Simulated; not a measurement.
# MnPd (P4/mmm): which magnetic order lies lowest

An exercise on one series of results from a longer session: the logs are not shown, and one member is left open.

Method: DFT PBE, scalar-relativistic, plane waves, PAW.

### The starting structure

The structure is tetragonal, space group P4/mmm (No. 123). Conventional cell: a = 2.927 Å, b = 2.927 Å, c = 3.539 Å, α = 90.00°, β = 90.00°, γ = 90.00°. Around Mn (site symmetry 4/mmm) lie 8 Pd at 2.72 Å and 4 Mn at 2.93 Å. Pd (site symmetry 4/mmm) has 8 Mn at 2.72 Å and 4 Pd at 2.93 Å as nearest neighbours.

Structure file:

```cif
data_structure
_symmetry_space_group_name_H-M 'P 1'
_symmetry_Int_Tables_number 1
_cell_length_a 2.9268
_cell_length_b 2.9268
_cell_length_c 3.5390
_cell_angle_alpha 90.000
_cell_angle_beta 90.000
_cell_angle_gamma 90.000
_cell_volume 30.32
loop_
_atom_site_label
_atom_site_type_symbol
_atom_site_fract_x
_atom_site_fract_y
_atom_site_fract_z
_atom_site_occupancy
Mn1 Mn 0.00000 0.00000 0.00000 1
Pd1 Pd 0.50000 0.50000 0.50000 1
```

This cell comes from an earlier session at PBE: 15.158 Å³/atom at -0.01 GPa, on a 6×6×6 mesh.

Set-up of the first run:

Contents of input.yaml:

```yaml
crystal:
  lattice:
    - [2.9268252796, 2.9268252796, 0.0]
    - [-2.9268252796, 2.9268252796, 0.0]
    - [0.0, 0.0, 3.5390036001]
  atoms:
    - { symbol: Mn, position: [0.0, 0.0, 0.0], spin: 3.5 }
    - { symbol: Pd, position: [0.5, 0.0, 0.5] }
    - { symbol: Mn, position: [0.5, 0.5, 0.0], spin: 3.5 }
    - { symbol: Pd, position: [1.0, 0.5, 0.5] }
basis:
  ecutwfc: 300
  ecutrho_ratio: 4
kpoints:
  mp_grid: { grid: [4, 4, 6] }
hamiltonian:
  xc: pbe
scf:
  occupations: { method: gaussian, width: 0.05 }
  lower_state_search: "off"
output:
  forces: true
  stress: true
  eigenvalues: true
  populations: true
magnetization:
  spin_polarized: true
```

On the command line:

```console
dft run input.yaml --threads 1 --pin off --max-ram 2560MiB --backend cpu --events-out ev --progress --plain --runs-dir out
```

Among the steps run: Ferromagnetic, larger cell; Antiferromagnetic, propagation vector (1/2, 1/2, 0); Antiferromagnetic, propagation vector (1/2, 1/2, 1/2); Antiferromagnetic, propagation vector (0, 0, 1/2); Antiferromagnetic, propagation vector (0, 1/2, 0); Antiferromagnetic, propagation vector (0, 1/2, 1/2); No spin polarisation.

One table of the session follows, with a row left open; its other results are not shown here.

```
                                                order  above the lowest (meV/atom)  largest moment (μB)  pressure (GPa)
                                        ferromagnetic                        118.2                 3.96             0.0
  antiferromagnetic, propagation vector (1/2, 1/2, 0)                          0.0                 3.90            -4.0
antiferromagnetic, propagation vector (1/2, 1/2, 1/2)                            ?                    ?               ?
    antiferromagnetic, propagation vector (0, 0, 1/2)                        135.9                 3.94            -0.3
    antiferromagnetic, propagation vector (0, 1/2, 0)                         58.9                 3.89            -2.4
  antiferromagnetic, propagation vector (0, 1/2, 1/2)                        114.5                 3.93            -1.3
                                 no spin polarisation                        846.4                 0.00           -21.0
```

Q: Estimate the row for antiferromagnetic, propagation vector (1/2, 1/2, 1/2) from the others.

The run gave: above the lowest (meV/atom): 47.0; largest moment (μB): 3.89; pressure (GPa): -2.7. In the column «above the lowest (meV/atom)» it lies between antiferromagnetic, propagation vector (1/2, 1/2, 0) (0.0) and antiferromagnetic, propagation vector (0, 1/2, 0) (58.9).

The first row is the run of the earlier session that started with parallel moments (-5435.8221 eV/atom). A larger cell is measured against the parallel state in that same cell where that was run, so that mesh errors cancel.

The work goes on in this order: antiferromagnetic, propagation vector (1/2, 1/2, 0), the lowest.

Limits of these values: These runs use low settings on purpose, so the order of the states isn't a property of the material. Only these orders were tried, at zero temperature; the one found in experiment may not be among them. Warnings in the runs' records: cutoff below recommended.

Run times: 15 of the runs behind this (inputs of 2 to 4 atoms) needed 0.92 to 96 s of wall time each (median 7.3 s), on one thread of Arm Neoverse V2. The hosts were shared, and the program was a development build.
